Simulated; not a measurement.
Elements on the sites of an ideal fcc lattice, at a guessed lattice constant:

```yaml
crystal:
  lattice:
    - [-4.31604, 4.31604, -4.31604]
    - [4.31604, 4.31604, 4.31604]
    - [4.31604, -4.31604, -4.31604]
  atoms:
    - { symbol: Y, position: [0.75000, 0.00000, 0.25000] }
    - { symbol: Y, position: [0.50000, 0.25000, 0.25000] }
    - { symbol: Y, position: [0.00000, 0.00000, 0.00000] }
    - { symbol: Y, position: [0.25000, 0.50000, 0.25000] }
    - { symbol: Pd, position: [0.25000, 0.25000, 0.50000] }
    - { symbol: Pd, position: [0.50000, 0.75000, 0.75000] }
    - { symbol: Pd, position: [0.00000, 0.50000, 0.50000] }
    - { symbol: Pd, position: [0.25000, 0.75000, 0.00000] }
    - { symbol: Ag, position: [0.75000, 0.50000, 0.75000] }
    - { symbol: Ag, position: [0.00000, 0.75000, 0.25000] }
    - { symbol: Ag, position: [0.75000, 0.25000, 0.00000] }
    - { symbol: Ag, position: [0.50000, 0.50000, 0.00000] }
    - { symbol: Ir, position: [0.25000, 0.00000, 0.75000] }
    - { symbol: Ir, position: [0.00000, 0.25000, 0.75000] }
    - { symbol: Ir, position: [0.50000, 0.00000, 0.50000] }
    - { symbol: Ir, position: [0.75000, 0.75000, 0.50000] }
```

Cell and atoms were relaxed without symmetry on coarser meshes and computed once more. Theory: DFT PBEsol, scalar-relativistic, plane waves, PAW.

Settings: cutoff 420 eV, Γ-centred mesh 6×5×6 on the computed 16-atom cell, Gaussian smearing of 0.10 eV; no spin polarisation.

The relaxation ran on 2×2×2 (shifted) and then 4×3×4 k points with a smearing of 0.1 eV, from sites shaken by 0.02 Å.

Task: What does the relaxation give?

Result: A volume of 17.98 Å³/atom and no gap on the mesh. It lies 0.33 eV/atom below the elements' standard states (static lattices, no corrections for gases). The atoms leave their sites by 0.57 Å (root mean square) and 1.04 Å at most, and the cell stretches by up to 18.1 % at fixed volume, so the lattice hasn't survived.

```
CELL_PARAMETERS angstrom
-4.84046 4.04539 -3.57846
5.21547 4.62407 3.76578
4.39858 -4.23822 -3.35926
ATOMIC_POSITIONS crystal
Y 0.74762 0.95741 0.31431
Y 0.50599 0.25146 0.22953
Y 0.87431 0.92065 0.87611
Y 0.32386 0.57096 0.30753
Pd 0.21461 0.21575 0.40359
Pd 0.40266 0.81808 0.75715
Pd 0.03841 0.43839 0.52635
Pd 0.22398 0.79412 0.00963
Ag 0.75175 0.46821 0.76321
Ag 0.02031 0.75318 0.25978
Ag 0.77883 0.23933 0.02927
Ag 0.49170 0.51565 0.94494
Ir 0.23240 0.06648 0.72284
Ir 0.01820 0.25842 0.80310
Ir 0.51745 0.04115 0.52986
Ir 0.84980 0.68420 0.51541
```

Spin-orbit coupling is left out, which matters for the bands of heavy elements.

Cost: 2 runs of about 8.5 core-minutes in all (earlier runs that led there not counted), on Intel Xeon 6975P-C (Granite Rapids) (shared hosts).